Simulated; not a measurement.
## Zincblende alloy of GaP and GaN (3 of 32 P sites exchanged), 64 atoms

These are results of DFT, PBEsol, PAW, plane waves, not measurements.

Command:

```sh
dft run in.yaml --threads 8 --pin off --max-ram 118750MiB --runs-dir r --events-out ev --progress --plain --backend cuda --devices 0,
```

The input less its lattice and atoms:

```yaml
crystal:
  symmetry: { detect: false }
kpoints:
  mp_grid: { grid: [1, 1, 1], shift: [0.25, 0.25, 0.25] }
hamiltonian:
  xc: pbesol
scf:
  occupations: { method: fermi_dirac, width: 0.01 }
relax:
  f_tol: 0.03
  max_steps: 80
  escape_saddle: false
  adjacent_minimum: "off"
  cell: { fix: [shape] }
output:
  forces: true
  eigenvalues: true
  populations: true
```

Start:

```xyz
64
Lattice="10.7077 0.0000 0.0000 0.0000 10.7077 0.0000 0.0000 0.0000 10.7077" Properties=species:S:1:pos:R:3 pbc="T T T"
Ga   10.6977    0.0025    0.0207
Ga   10.6988   10.6849    5.3556
Ga   10.6913    5.3759   10.7046
Ga    0.0358    5.3239    5.3789
Ga    5.3440    0.0072    0.0018
Ga    5.3829   10.7006    5.3690
Ga    5.3709    5.3616   10.7044
Ga    5.3787    5.3952    5.3473
Ga    2.6805    2.6874    0.0000
Ga    2.6763    2.6688    5.3578
Ga    2.6084    8.0198    0.0151
Ga    2.6394    8.0240    5.3285
Ga    8.0231    2.6496    0.0066
Ga    8.0419    2.6918    5.3419
Ga    8.0435    8.0511   10.6964
Ga    8.0101    8.0377    5.3284
Ga    2.6534   10.7020    2.6542
Ga    2.6963   10.7042    8.0394
Ga    2.6768    5.3144    2.6699
Ga    2.6352    5.3576    7.9980
Ga    8.0437    0.0287    2.6607
Ga    8.0154    0.0056    8.0205
Ga    8.0145    5.3629    2.6423
Ga    8.0276    5.3388    8.0356
Ga    0.0039    2.7368    2.7130
Ga   10.7010    2.6516    8.0169
Ga    0.0187    8.0178    2.6736
Ga   10.6884    8.0389    8.0379
Ga    5.3528    2.6687    2.6862
Ga    5.3593    2.6679    8.0226
Ga    5.3209    8.0344    2.6543
Ga    5.3807    8.0144    8.0510
P     1.4002    1.3495    1.3851
P     1.3589    1.3270    6.7203
P     1.3045    6.7080    1.3274
P     1.3120    6.6444    6.6807
P     6.6977    1.3329    1.3150
P     6.6520    1.3810    6.6625
P     6.6982    6.6806    1.3488
P     6.6702    6.6981    6.7041
P     4.0181    4.0080    1.3122
P     4.0010    4.0050    6.6633
P     4.0056    9.3719    1.3304
P     4.0163    9.3947    6.6906
P     9.3740    4.0596    1.3620
P     9.3602    9.3834    1.3610
P     9.3696    9.3749    6.7142
P     3.9928    1.3437    3.9943
P     4.0027    1.3350    9.3729
P     4.0352    6.6868    4.0113
P     4.0018    6.6889    9.3752
P     9.3742    1.3305    3.9793
P     9.3831    6.6880    4.0098
P     9.3762    6.6490    9.3654
P     1.3402    4.0278    9.3522
P     1.3734    9.4083    4.0174
P     1.3341    9.3807    9.3936
P     6.6781    3.9967    4.0318
P     6.7263    4.0275    9.3228
P     6.6950    9.3666    3.9978
P     6.6938    9.3830    9.4048
N     9.3946    4.0535    6.7220
N     9.3662    1.3658    9.3774
N     1.3211    4.0169    4.0254
```

Steps:

```csv
step,energy less the first (eV),largest force component (eV/Å),pressure (GPa)
start,0.000,2.703,1.19
1,-3.583,1.162,0.29
2,-4.594,0.215,-0.42
3,-4.643,0.028,-0.05
```

A structure on the way, about -4.59 eV from the start:

```xyz
64
Lattice="10.7166 0.0000 0.0000 0.0000 10.7166 0.0000 0.0000 0.0000 10.7166" Properties=species:S:1:pos:R:3 pbc="T T T"
Ga   10.5522    0.2202   10.5458
Ga    0.0010   10.7156    5.3566
Ga    0.0004    5.3678    0.0053
Ga   10.7071    5.0385    5.3951
Ga    5.3632    0.0034    0.0028
Ga    5.3790    0.0529    5.3744
Ga    5.3780    5.3368   10.7149
Ga    5.3613    5.3655    5.3643
Ga    2.6533    2.6913   10.7058
Ga    2.4939    2.8296    5.2356
Ga    2.6436    8.0410    0.0223
Ga    2.6614    8.0125    5.3647
Ga    8.2111    2.5386   10.5681
Ga    8.2012    2.8289    5.5141
Ga    8.0456    8.0238   10.6892
Ga    8.0584    8.0325    5.3682
Ga    2.6458    0.0141    2.6421
Ga    2.6602    0.0463    8.0055
Ga    2.4812    5.1859    2.8854
Ga    2.6552    5.3485    8.0442
Ga    8.0591    0.0452    2.6912
Ga    8.1955    0.1736    8.1884
Ga    8.0390    5.3371    2.6525
Ga    8.2315    5.1730    7.8487
Ga    0.1463    2.8398    2.8365
Ga   10.4413    2.6822    8.0204
Ga   10.6953    8.0320    2.6775
Ga    0.0068    8.0232    8.0205
Ga    5.3915    2.6831    2.6839
Ga    5.3427    2.6902    8.0111
Ga    5.3252    8.0148    2.6843
Ga    5.4157    8.0400    8.0399
P     1.2773    1.4014    1.3367
P     1.2461    1.4237    6.6917
P     1.3355    6.6464    1.4007
P     1.2871    6.6091    6.6566
P     6.7473    1.3564    1.2920
P     6.7935    1.3954    6.7415
P     6.6990    6.6992    1.3344
P     6.7626    6.6407    6.7048
P     3.9670    4.0234    1.3910
P     3.9608    4.0210    6.6524
P     4.0095    9.3803    1.3372
P     4.0254    9.3802    6.6989
P     9.4253    3.9742    1.3392
P     9.3828    9.4347    1.2856
P     9.3747    9.4233    6.7417
P     3.9587    1.3875    4.0137
P     4.0147    1.3516    9.3738
P     3.9632    6.6412    4.0213
P     4.0181    6.7032    9.3791
P     9.4223    1.4315    4.0643
P     9.4148    6.5969    4.0608
P     9.3747    6.6422    9.3176
P     1.2462    3.9818    9.3365
P     1.3349    9.3727    4.0118
P     1.2908    9.4393    9.3689
P     6.7508    4.0178    4.0686
P     6.7950    3.9770    9.3184
P     6.6998    9.3848    4.0174
P     6.7549    9.4341    9.3715
N     9.4188    3.9236    6.6914
N     9.3634    1.4158    9.3055
N     1.2584    3.9908    4.0889
```

End:

```
Ga P N
1.0
    10.70024    0.00000    0.00000
     0.00000   10.70024    0.00000
     0.00000    0.00000   10.70024
Ga P N
32 29 3
Direct
  0.98408 0.02246 0.98238
  0.99985 0.00000 0.49994
  0.99992 0.50028 0.00047
  0.99901 0.46911 0.50339
  0.50089 0.00043 0.00009
  0.50191 0.00550 0.50174
  0.50192 0.49738 0.00006
  0.50015 0.50025 0.50037
  0.24740 0.25091 0.99918
  0.23085 0.26503 0.48744
  0.24680 0.75045 0.00246
  0.24802 0.74707 0.50044
  0.76736 0.23649 0.98448
  0.76674 0.26482 0.51589
  0.75035 0.74851 0.99717
  0.75221 0.74956 0.50152
  0.24674 0.00138 0.24705
  0.24746 0.00457 0.74734
  0.22945 0.48316 0.27088
  0.24754 0.49834 0.75019
  0.75236 0.00451 0.25089
  0.76606 0.01799 0.76500
  0.75005 0.49745 0.24773
  0.77000 0.48190 0.73101
  0.01418 0.26597 0.26615
  0.97323 0.25006 0.74836
  0.99854 0.74979 0.24927
  0.00000 0.74820 0.74808
  0.50379 0.25048 0.24984
  0.49851 0.25066 0.74745
  0.49671 0.74748 0.25027
  0.50608 0.75010 0.75022
  0.11834 0.13089 0.12522
  0.11574 0.13343 0.62445
  0.12473 0.61953 0.13077
  0.11947 0.61585 0.62080
  0.63056 0.12695 0.11960
  0.63433 0.13063 0.62902
  0.62511 0.62473 0.12458
  0.63149 0.61892 0.62560
  0.36941 0.37585 0.13070
  0.36950 0.37423 0.62017
  0.37425 0.87568 0.12477
  0.37542 0.87515 0.62503
  0.87931 0.37004 0.12515
  0.87588 0.88074 0.11885
  0.87451 0.87991 0.62960
  0.36919 0.13066 0.37489
  0.37442 0.12598 0.87476
  0.36924 0.61880 0.37485
  0.37492 0.62520 0.87507
  0.87950 0.13415 0.37953
  0.87889 0.61550 0.37881
  0.87452 0.61927 0.86939
  0.11596 0.37071 0.87069
  0.12430 0.87454 0.37462
  0.11926 0.88103 0.87471
  0.63030 0.37420 0.38027
  0.63444 0.37111 0.86914
  0.62499 0.87553 0.37487
  0.63105 0.88106 0.87402
  0.88004 0.36758 0.62523
  0.87452 0.13225 0.86893
  0.11754 0.37338 0.38218
```

The calculation finished and met its thresholds.

Time: 7.5 s of wall time on one NVIDIA GB300 with 8 processor threads, on a host shared with other runs; peak host memory 2 GiB.

How much energy did the relaxation gain, and which atom moved most?

4.64 eV in 3 steps, from a start with small random displacements; atom 1 (Ga) moved 0.36 Å, the median atom 0.07 Å (drift of the whole cell removed).
